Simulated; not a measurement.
All numbers below come from DFT PBE, scalar-relativistic, plane waves, PAW. All cells share a 420 eV cutoff and Γ-centred k meshes spaced about 0.3 Å⁻¹ or finer (0.25 for metals, 2π included). No spin polarisation.

A search over trial structures of Mg3ZrN gave this relaxed cell.

```
Mg Zr N
1.0
     3.23468    0.00000    0.00000
     0.00000    3.23468    0.00000
     0.00000    0.00000   17.70332
Mg Zr N
6 2 2
Cartesian
  1.6173 0.0000 14.2985
  0.0000 1.6173 3.4048
  1.6173 0.0000 9.9614
  0.0000 1.6173 7.7419
  0.0000 1.6173 12.1570
  1.6173 0.0000 5.5464
  0.0000 1.6173 16.5971
  1.6173 0.0000 1.1062
  1.6173 0.0000 16.5779
  0.0000 1.6173 1.1254
```

Question: Is this structure dynamically stable?

Answer: As far as tested, yes. The phonons on a 2×2×1 q mesh of the computed 10-atom cell show no imaginary mode. (Phonon run: 10×10×2 k mesh, Gaussian smearing of 0.10 eV.) After random moves of the atoms it relaxes back. The optical modes at Γ run from 58 to 474 cm⁻¹, and the highest mode on the mesh lies at 491 cm⁻¹. Mg on its first site has 1 N at 2.28 Å, 8 Mg at 3.13–3.23 Å and 4 Zr at 3.24 Å; Mg on its second site has 12 Mg at 3.17–3.23 Å; around Zr lie 5 N at 2.23–2.29 Å, 8 Zr at 3.18–3.23 Å and 4 Mg at 3.24 Å; around N lie 5 Zr at 2.23–2.29 Å and 1 Mg at 2.28 Å; 1 more site not described.

Phonons of metals hang on the k mesh and the smearing.

Wall-clock times, where recorded: PBE cell relaxation (10 atoms), 3.5 min on one thread; PBE phonon run, 16 min on 3 threads. They ran on Intel Xeon at 2.7 GHz. Launch command of the longer: `dft run input.yaml --threads 3 --pin off --max-ram 7680MiB --backend cpu --events-out ev --progress --plain --runs-dir out`. The times give a sense of scale, and aren't a controlled comparison. The hosts were shared, and the program was a development build.
